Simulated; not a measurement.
Theory: DFT PBE, scalar-relativistic, plane waves, PAW. Settings: cutoff 420 eV, Γ-centred meshes spaced at most about 0.3 Å⁻¹, and about 0.25 Å⁻¹ or finer for metals (2π included), Gaussian smearing. No spin polarisation.

The zero of energy is the elements' standard structures at the same level; no fitted shifts are applied.

Temperature and zero-point effects are left out. Spin–orbit coupling, which can matter for Re, is left out.

Other known phases may be missing.

Question: Which compounds of Cs and Re are stable? The compositions tried were Cs3Re, Cs2Re, CsRe, CsRe2, CsRe3.

Answer: Not one of these. All lie above the elements, the nearest, CsRe, by 1.331 eV/atom.
